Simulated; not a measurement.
Input

```yaml
crystal:
  lattice:
    - [5.1816769504, 0.0, 0.0]
    - [-2.5908384752, 4.4874638732, 0.0]
    - [0.0, 0.0, 3.117279092]
  atoms:
    - { symbol: Cd, position: [1.0, 1.0, 0.0] }
    - { symbol: Cd, position: [0.3333333333, 0.6666666667, 0.5] }
    - { symbol: Cd, position: [0.6666666667, 0.3333333333, 0.5] }
hamiltonian:
  xc: r2scan
  pseudopotentials:
    kind: paw
    paw:
      Cd: "pseudopotentials/Cd.paw"
basis:
  ecutwfc: 500
  fft_grid_basis: typed
kpoints:
  mp_grid: { grid: [8, 8, 12], shift: [0, 0, 0] }
magnetization:
  spin_polarized: false
scf:
  occupations: { method: fermi_dirac, width: 0.1 }
  lower_state_search: "off"
output:
  stress: true
  write_density: true
  write_potential: true
  elf: true
  volumetric_format: npy
```

Terminal output

```
Engine: dft, x86_64-unknown-linux-gnu
Pseudopotentials: kind: paw
Pseudopotential: Cd, paw, valence charge 20, recommended cutoff 500 eV (meta_gga) 
Functional definition: r2SCAN
  parameter k0 = 0.174
  parameter k1 = 0.065
  parameter a1 = 4.9479
  exchange = r2scan_x(k0 = k0, k1 = k1, a1 = a1)
  correlation = r2scan_c
Crystal: 3 atoms, lattice volume = 72.485 Å³
Basis set: ecut = 500 eV, 1835 PW (Γ), exchange–correlation on 160×160×96 points (64 copies of the dense FFT grid, shifted against one another)
Bands: 36, of which v1, the nominal top of the filled ones, is band 30 counted from 1 (29 counted from 0)
Symmetry: 24 space group operations
Space group: P6/mmm (ITA 191), of the structure as read, at distance tolerance 4.2e-5 Å
k-points: 70 of 768
Non-local potential: Cd, projectors of the file, l = 0: 3, l = 1: 2, l = 2: 2, l = 3: 1
PAW form: soft (Blöchl's): semilocal exchange-correlation on the pseudo side does not see the compensation charge
PAW frozen core: Cd, regenerated for the run's functional (the file was generated under x = pbe(κ = 0.804, μ = 0.2195149727645171), c = pbe(β = 0.06672455060314922))
PAW one-centre angular grid: Cd, 590 points (default); XC on 160 Gauss nodes
Initial density: superposition of atomic densities (neutral atoms: chi_scale 0, normalization atom), corrected by the library's trained network
Initial wavefunctions: pseudopotential atomic-orbital guess
Functional: x = r2scan, c = r2scan; τ floored in thin density (d = 2e-4 eV/Å³)
SCF iter   1: F=-24804.226397 eV  HF=-24804.229421 eV  |F-HF|=3.02e-3  |Δ(HF+E_count)|=         —  Δρ=5.96e-3  dr2=1.60e-2  dr2_τ=1.49e-2  ethr=1.77e-3  ⟨swp⟩=5.7  Hψ=9310  notcnv=0  defer=8
SCF iter   2: F=-24804.230709 eV  HF=-24804.232101 eV  |F-HF|=1.39e-3  |Δ(HF+E_count)|=   2.68e-3  Δρ=3.50e-3  dr2=5.18e-3  dr2_τ=7.28e-4  ethr=2.67e-5  ⟨swp⟩=2.0  Hψ=3598  notcnv=0  defer=15
SCF iter   3: F=-24804.231984 eV  HF=-24804.231840 eV  |F-HF|=1.44e-4  |Δ(HF+E_count)|=   2.61e-4  Δρ=4.98e-4  dr2=1.94e-4  dr2_τ=3.87e-6  ethr=8.64e-6  ⟨swp⟩=2.0  Hψ=4022  notcnv=0  defer=15
SCF iter   4: F=-24804.232043 eV  HF=-24804.232027 eV  |F-HF|=1.67e-5  |Δ(HF+E_count)|=   1.86e-4  Δρ=1.83e-4  dr2=3.47e-5  dr2_τ=1.49e-6  ethr=3.23e-7  ⟨swp⟩=2.0  Hψ=4040  notcnv=0  defer=15
SCF iter   5: F=-24804.232015 eV  HF=-24804.232014 eV  |F-HF|=1.92e-6  |Δ(HF+E_count)|=   1.31e-5  Δρ=7.01e-5  dr2=3.47e-6  dr2_τ=1.34e-7  ethr=5.79e-8  ⟨swp⟩=2.0  Hψ=3733  notcnv=0  defer=15
SCF iter   6: F=-24804.232017 eV  HF=-24804.232017 eV  |F-HF|=1.69e-7  |Δ(HF+E_count)|=   2.97e-6  Δρ=2.32e-5  dr2=4.57e-7  dr2_τ=3.03e-8  ethr=5.79e-9  ⟨swp⟩=2.0  Hψ=3959  notcnv=0  defer=15
SCF iter   7: F=-24804.232017 eV  HF=-24804.232017 eV  |F-HF|=2.57e-8  |Δ(HF+E_count)|=   4.04e-7  Δρ=5.32e-6  dr2=1.50e-8  dr2_τ=1.99e-9  ethr=1.67e-10  ⟨swp⟩=10.7  Hψ=17221  notcnv=0
SCF 1 converged in 7 iterations: F = -24804.232017 eV  dr2 = 1.50e-8
SCF converged after 7 iterations
Free energy (F): -24804.232017 eV
Harris-Foulkes:  -24804.232017 eV  (|F-HF|=2.57e-8)
Internal energy: -24804.196775 eV  (E = F + TS)
E sigma→0 (E₀):  -24804.214396 eV
Entropy (-TS):   -0.035242 eV (-11.747 meV/atom)
Fermi energy:    12.670233 eV
--- Per-component energies (eV) ---
  E_band       = -1361.997903
  E_kinetic    = 1515.124359
  E_local      = -9345.531015  (includes V_loc(G=0)·N_el)
  E_nonlocal   = 98.851943
  E_hartree    = 4366.819856
  E_xc         = -504.860468
  E_vxc        = -738.757932  (∫ρ·V_xc dr)
  E_paw        = -12314.543204  (= ΣΔE_a)
  E_vpaw       = -1678.225281  (= ΣTr[D̂ρ^β])
  E_aug_tail   = 0.000017  (compensation charges beyond the density's cutoff)
  E_vtau       = 52.887657  (kinetic-family band-sum trace: ∫τ·v_τ [+ j·A + Jᵃ·Aᵃ] dr)
  E_ewald      = -8618.363951
  E_core_change = -1.694312  (= ΣΔE_core)
  E_smearing   = -0.035242  (= −TS)
  E_closure    = -0.000000  (closes the sum)
  Σ components = -24804.232017   (vs F -24804.232017, Δ=0.00e0)
--- Stress (GPa, compression-positive) ---
       -2.719494      -0.000000       0.000000
       -0.000000      -2.719494       0.000000
        0.000000       0.000000      -3.183903
  P = ⅓ Tr σ = -2.8743 GPa (-28.743 kbar)
--- Band table (eV; the first three rows and the last of 70) ---
  k-point 0: bands = ["-93.2350", "-93.2318", "-93.2124", "-53.3799", "-53.3799", "-53.3604", "-53.3591", "-53.3591", "-53.3562", "-53.3485", "-53.3485", "-53.3394", "2.6306", "3.0812", "3.1153", "3.2256", "3.2256", "3.3687", "3.3687", "3.3895", "3.3895", "3.5121", "3.5121", "3.5341", "3.5341", "3.9110", "3.9110", "4.2212", "12.8239", "13.0334", "13.5490", "13.5490", "13.5967", "13.5967", "20.5846", "24.6376"]
  k-point 1: bands = ["-93.2350", "-93.2318", "-93.2124", "-53.3798", "-53.3798", "-53.3618", "-53.3588", "-53.3588", "-53.3576", "-53.3486", "-53.3486", "-53.3408", "2.6799", "3.1309", "3.1782", "3.2229", "3.2229", "3.3038", "3.3038", "3.3359", "3.3359", "3.5564", "3.5564", "3.5583", "3.5583", "3.8963", "3.8963", "4.3463", "12.9056", "13.1192", "13.6747", "13.6747", "13.7405", "13.7405", "19.2796", "26.0960"]
  k-point 2: bands = ["-93.2348", "-93.2316", "-93.2121", "-53.3795", "-53.3795", "-53.3655", "-53.3613", "-53.3580", "-53.3580", "-53.3488", "-53.3488", "-53.3446", "2.8124", "3.1486", "3.1486", "3.2277", "3.2277", "3.2581", "3.2581", "3.2589", "3.3527", "3.5719", "3.5719", "3.6216", "3.6216", "3.8660", "3.8660", "4.7370", "13.1551", "13.3843", "14.0390", "14.0390", "14.1617", "14.1617", "17.0957", "25.0490"]
  k-point 69: bands = ["-93.2326", "-93.2322", "-93.2114", "-53.3812", "-53.3795", "-53.3787", "-53.3683", "-53.3640", "-53.3593", "-53.3517", "-53.3506", "-53.3504", "2.8061", "2.9089", "3.0364", "3.1064", "3.1221", "3.1622", "3.2250", "3.3286", "3.4613", "3.4803", "3.6181", "3.9248", "3.9432", "4.0275", "4.0312", "11.0490", "11.5229", "11.8857", "12.1991", "12.3980", "13.1175", "18.5386", "19.2749", "20.7333"]
```

Launched by

```sh
dft run input.yaml --threads 1 --pin off --max-ram 3584MiB --backend cpu --events-out ev --progress --plain --runs-dir out
```

On 1 thread of Intel(R) Xeon(R) Platinum 8259CL CPU @ 2.50GHz (Skylake/Cascade Lake) (shared host) this took about 34 s of wall time and 30 s of CPU time.
